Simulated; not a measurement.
A series in volume per atom on CuO

Results calculated with an electronic-structure code, not measured. Periodic Kohn-Sham DFT of a crystal at fixed atoms; pressure and stress are positive in compression; the energy is the free energy less that of spherical unpolarised free atoms; site moments are those in the method's own spheres, positive along +z.

Cell of the first row (space group F-43m, No. 216):
```
CuO
1.0
      0.0000     2.2160     2.2160
      2.2160     0.0000     2.2160
      2.2160     2.2160     0.0000
Cu O
1 1
Direct
  0.00000 0.00000 0.00000
  0.25000 0.25000 0.25000
```

Settings of every row: method all-electron LAPW; functional PBE; relativity scalar; k mesh 16x16x16; filling fermi-dirac; smearing width 0.05 eV; basis error target 1 meV/atom; nucleus gaussian.

Atom start moment: 0 on all atoms.

Limits: the cell comes from a prototype or a list of computed structures and needn't be the stable phase.

```
row  volume per atom (Å³)  energy less free atoms (eV/atom)  pressure (GPa)
  1                10.882                           -4.7831           9.767
  2                11.224                           -4.7982           4.537
  3                11.571                            -4.803           0.046
  4                11.918                                 ?               ?
  5                12.265                           -4.7872           -6.94
```

Question: what energy less free atoms and pressure should row 4 give?

Worked fit of energy less free atoms. Take u = (V_r/V)^(2/3) − 1 with V_r = 11.398 Å³ an atom, which is twice the finite (Eulerian) strain; such expansions in the strain, on which the Birch-Murnaghan equation of state is built, carry the rest volume and the bulk modulus. The shown rows have u = 0.03137, 0.01031, -0.00999, -0.0477. Least squares give energy less free atoms = −4.80181 + 0.2378 × u + 11.409 × u² eV/atom; a straight line predicts inner rows, each left out in turn, worse (root mean square 0.011 against 0.00012 eV/atom). The rows lie off it by 0.0000, -0.0001, 0.0000, 0.0000. Its lowest point lies at u = -0.0104, or V = 11.58 Å³ an atom, and the curvature there gives the bulk modulus at fixed shape and fractions, B = (4/9)(1 + u)² E″(u)/V = 137 GPa. The withheld row has u = -0.0293, so the fit gives −4.80181 + 0.2378 × (-0.0293) + 11.409 × (-0.0293)² = -4.7990 eV/atom.

The calculation gave -4.7989 eV/atom. The fit lies 0.0001 eV/atom (0.5 % of the column's range) below it, one unit of the last digit.

Worked fit of pressure. Take u = (V_r/V)^(2/3) − 1 with V_r = 11.398 Å³ an atom, which is twice the finite (Eulerian) strain; such expansions in the strain, on which the Birch-Murnaghan equation of state is built, carry the rest volume and the bulk modulus. The shown rows have u = 0.03137, 0.01031, -0.00999, -0.0477. Least squares give pressure = 2.1916 + 221.579 × u + 632.3 × u² GPa; a straight line predicts inner rows, each left out in turn, worse (root mean square 0.62 against 0.013 GPa). The rows lie off it by 0.002, -0.006, 0.005, -0.001 (root mean square 0.0041 GPa). The pressure vanishes at u = -0.0102, or V = 11.57 Å³ an atom, and there the bulk modulus at fixed shape and fractions is B = −V dP/dV = (2/3)(1 + u) dP/du = 138 GPa. The withheld row has u = -0.0293, so the fit gives 2.1916 + 221.579 × (-0.0293) + 632.3 × (-0.0293)² = -3.758 GPa.

The calculation gave -3.744 GPa. The fit lies 0.014 GPa (0.084 % of the column's range) below it; its largest miss of a shown row is 0.006 GPa.

Cost: 5 timed runs behind this (inputs of 2 atoms) needed 40 to 57 s of wall time each (median 42 s), on one thread of AMD EPYC 7R43 (Zen 3). Launch command: `dft run input.yaml --threads 1 --pin off --max-ram 2048MiB --backend cpu --events-out ev --progress --plain --runs-dir out`. The hosts were shared, so the times are rough. The program was a development build.
